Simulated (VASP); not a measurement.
# Zn₇S₈: saddle point by the improved dimer method

Zn₇S₈, defect, 15 atoms in the cell. PBE, improved dimer method; PAW potentials Zn, S (PBE set).

Path: a Zn atom hops into a neighbouring Zn vacancy; Charge of the cell: -2; Atoms free in the vibrations (from 0): 0, 9, 10, 11, 13.

## Input

INCAR.step1:
```
PREC = Accurate
ENCUT = 300
EDIFF = 1E-7
ISMEAR = 0
SIGMA = 0.05
LREAL = F
LASPH = T
NELM = 100
ALGO = Normal
LWAVE = F
LCHARG = F
ISYM = 0
NELECT = 134.0
KPAR = 8
IBRION = 2
NSW = 100
ISIF = 2
EDIFFG = -0.005
POTIM = 0.5
```

INCAR.step2, as INCAR.step1 but for:
```
- EDIFF = 1E-7
- EDIFFG = -0.005
+ EDIFF = 1E-6
+ EDIFFG = -0.02
```

INCAR.step3, as INCAR.step2 but for:
```
- IBRION = 2
- NSW = 100
- ISIF = 2
- POTIM = 0.5
+ IBRION = 44
+ NSW = 600
```

INCAR.step4, as INCAR.step3 but for:
```
- EDIFF = 1E-6
- IBRION = 44
- NSW = 600
- EDIFFG = -0.02
+ EDIFF = 1E-7
+ IBRION = 5
+ NFREE = 2
+ POTIM = 0.015
+ NSW = 1
```

KPOINTS:
```
k-points
0
Gamma
  3 3 3
```

POSCAR.step1:
```
Zn7S8
1.0
    0.0000000000      5.4040000000      5.4040000000
    5.4040000000      0.0000000000      5.4040000000
    5.4040000000      5.4040000000      0.0000000000
Zn S
7 8
Direct
    0.3750000000      0.3750000000      0.8750000000
    0.3750000000      0.8750000000      0.3750000000
    0.3750000000      0.8750000000      0.8750000000
    0.8750000000      0.3750000000      0.3750000000
    0.8750000000      0.3750000000      0.8750000000
    0.8750000000      0.8750000000      0.3750000000
    0.8750000000      0.8750000000      0.8750000000
    0.0000000000      0.0000000000      0.0000000000
    0.0000000000      0.0000000000      0.5000000000
    0.0000000000      0.5000000000      0.0000000000
    0.0000000000      0.5000000000      0.5000000000
    0.5000000000      0.0000000000      0.0000000000
    0.5000000000      0.0000000000      0.5000000000
    0.5000000000      0.5000000000      0.0000000000
    0.5000000000      0.5000000000      0.5000000000
```

POSCAR.step2:
```
Zn7S8
1.0
    0.0000000000      5.4040000000      5.4040000000
    5.4040000000      0.0000000000      5.4040000000
    5.4040000000      5.4040000000      0.0000000000
Zn S
7 8
Direct
    0.3750000000      0.3750000000      1.3750000000
    0.3750000000      0.8750000000      0.3750000000
    0.3750000000      0.8750000000      0.8750000000
    0.8750000000      0.3750000000      0.3750000000
    0.8750000000      0.3750000000      0.8750000000
    0.8750000000      0.8750000000      0.3750000000
    0.8750000000      0.8750000000      0.8750000000
    0.0000000000      0.0000000000      0.0000000000
    0.0000000000      0.0000000000      0.5000000000
    0.0000000000      0.5000000000      0.0000000000
    0.0000000000      0.5000000000      0.5000000000
    0.5000000000      0.0000000000      0.0000000000
    0.5000000000      0.0000000000      0.5000000000
    0.5000000000      0.5000000000      0.0000000000
    0.5000000000      0.5000000000      0.5000000000
```

POSCAR.step3:
```
Zn7S8                                   
1.0
    0.0000000000      5.4040000000      5.4040000000
    5.4040000000      0.0000000000      5.4040000000
    5.4040000000      5.4040000000      0.0000000000
Zn S
7 8
Direct
    0.3423675846      0.3588944439      1.1316931381
    0.3876053871      0.8566098926      0.3588353724
    0.3831136827      0.8718163786      0.8525277521
    0.8509033064      0.3928769095      0.3675077047
    0.8740440958      0.3802212936      0.8552708000
    0.8708275435      0.8677321752      0.3637621394
    0.8675932139      0.8720167966      0.8654942463
   -0.0020408246      0.0019479222     -0.0128354242
    0.0035652000      0.0008915608      0.4819563718
    0.0028812469      0.5013597409     -0.0246811847
    0.0036857538      0.4999431268      0.4844325957
    0.4998745797      0.0030654526     -0.0219028151
    0.5047465237     -0.0080050329      0.4867775892
    0.5430879513      0.5358918753     -0.0583993751
    0.4927861526      0.4951255799      0.4851298031

    0.6762770177      0.6762769498      0.0000344420
   -0.0845065177     -0.0844696656     -0.0000118999
   -0.0121390982     -0.0121046046      0.0000124021
   -0.0844699363     -0.0845083082     -0.0000115564
   -0.0121045907     -0.0121386238      0.0000127093
   -0.0482971739     -0.0482970144      0.0361612497
   -0.0483136360     -0.0483133409     -0.0361959045
   -0.0533748545     -0.0533746308      0.0001130528
   -0.0432356945     -0.0432362010      0.0001140905
   -0.0616297867     -0.0349806968      0.0182808311
   -0.0350470682     -0.0615650973     -0.0184422103
   -0.0349811167     -0.0616297947      0.0182807965
   -0.0615648648     -0.0350466461     -0.0184418682
   -0.0799550208     -0.0799550419      0.0000505543
   -0.0166576588     -0.0166572839      0.0000433108
```

POSCAR.step4:
```
Zn7S8
1.0
    0.0000000000      5.4040000000      5.4040000000
    5.4040000000      0.0000000000      5.4040000000
    5.4040000000      5.4040000000      0.0000000000
Zn S
7 8
Selective dynamics
Direct
    0.3333285937      0.3354118260      0.1470805845  T T T
    0.3864048846      0.8220202642      0.3791164286  F F F
    0.3909688787      0.9119470490      0.8313355314  F F F
    0.8201308136      0.3863723494      0.3804958734  F F F
    0.9126308125      0.3893708839      0.8322045789  F F F
    0.8706204811      0.8706825536      0.3542808360  F F F
    0.8709862201      0.8710905104      0.8705721313  F F F
    0.0123606596      0.0112023579      0.9715627977  F F F
    0.9915124172      0.9922174702      0.4913321151  F F F
    0.0181138499      0.4936264897      0.0036357749  T T T
    0.0185707815      0.4934945149      0.4509069298  T T T
    0.4937542486      0.0192613834      0.0023410713  T T T
    0.4935749847      0.0198116713      0.4502375393  F F F
    0.5442749084      0.5438229883      0.9374585062  T T T
    0.4678088632      0.4700558034      0.5130080154  F F F
```

POSCAR.step5:
```
Zn7S8
1.0
    0.0000000000      5.4040000000      5.4040000000
    5.4040000000      0.0000000000      5.4040000000
    5.4040000000      5.4040000000      0.0000000000
Zn S
7 8
Selective dynamics
Direct
    0.3874746610      0.3874746241      0.8625277086  T T T
    0.3874745890      0.8625274712      0.3874747581  F F F
    0.3874709092      0.8625228493      0.8625228650  F F F
    0.8625274161      0.3874745973      0.3874747904  F F F
    0.8625227532      0.3874709694      0.8625228216  F F F
    0.8625230752      0.8625231602      0.3874704361  F F F
    0.8749996733      0.8749996219      0.8749996492  F F F
    0.0008554985      0.0008556465      0.0008553858  F F F
    0.0008555141      0.0008554622      0.4974360718  F F F
    0.0008550133      0.4974361442      0.0008556064  T T T
    0.0164070812      0.4945318810      0.4945319828  T T T
    0.4974362125      0.0008550145      0.0008556678  T T T
    0.4945319095      0.0164070757      0.4945318816  F F F
    0.4945321729      0.4945319630      0.0164072612  T T T
    0.4945335209      0.4945335195      0.4945331136  F F F
```

Commands (each step's output is kept before the next begins):
```
cat potpaw_PBE.64/Zn/POTCAR potpaw_PBE.64/S/POTCAR > POTCAR
cp INCAR.step1 INCAR
cp POSCAR.step1 POSCAR
mpirun -np 8 vasp_std > vasp.out
cp INCAR.step2 INCAR
cp POSCAR.step2 POSCAR
mpirun -np 8 vasp_std > vasp.out
# the block under the positions in POSCAR is the starting axis: the straight line between the two relaxed ends
cp INCAR.step3 INCAR
cp POSCAR.step3 POSCAR
mpirun -np 8 vasp_std > vasp.out
# POSCAR: the saddle point
cp INCAR.step4 INCAR
cp POSCAR.step4 POSCAR
mpirun -np 8 vasp_std > vasp.out
# POSCAR: the relaxed minimum
cp POSCAR.step5 POSCAR
mpirun -np 8 vasp_std > vasp.out
```

## Result

- Barrier (eV): 1.517
- Barrier with zero-point energies (eV): 1.489
- Imaginary frequency (cm⁻¹): 46
- Imaginary modes at the saddle: 1
- Attempt frequency (THz): 29.4
- Force evaluations of the dimer: 61
- Largest force left (eV/Å): 0.0183

Vibrations (cm⁻¹; a negative value is imaginary):

| Mode | Minimum | Saddle |
|---|---|---|
| 1 | 314 | 343 |
| 2 | 296 | 310 |
| 3 | 284 | 276 |
| 4 | 280 | 267 |
| 5 | 277 | 250 |
| 6 | 254 | 246 |
| 7 | 251 | 236 |
| 8 | 247 | 218 |
| 9 | 235 | 209 |
| 10 | 233 | 200 |
| 11 | 230 | 177 |
| 12 | 209 | 129 |
| 13 | 160 | 88 |
| 14 | 111 | 74 |
| 15 | 100 | -46 |

Harmonic rate, classical:

| Temperature (K) | Jumps per second |
|---|---|
| 300 | 9.6e-13 |
| 600 | 5.3 |
| 900 | 9.4e+04 |

The cell is ZnS (16 atoms) with one Zn atom missing.

Limits: the cell holds 15 atoms, so the vacancy or interstitial meets its own images and the barrier isn't that of a lone defect; the cell is charged against a uniform background; the barrier compares two equally charged cells; the attempt frequency counts five atoms alone, the hopping one and four around it, while all others are held.

VASP 6.6.1 took 4782 s on 8 cores (Intel Xeon 6975P-C (Granite Rapids)), a shared host.
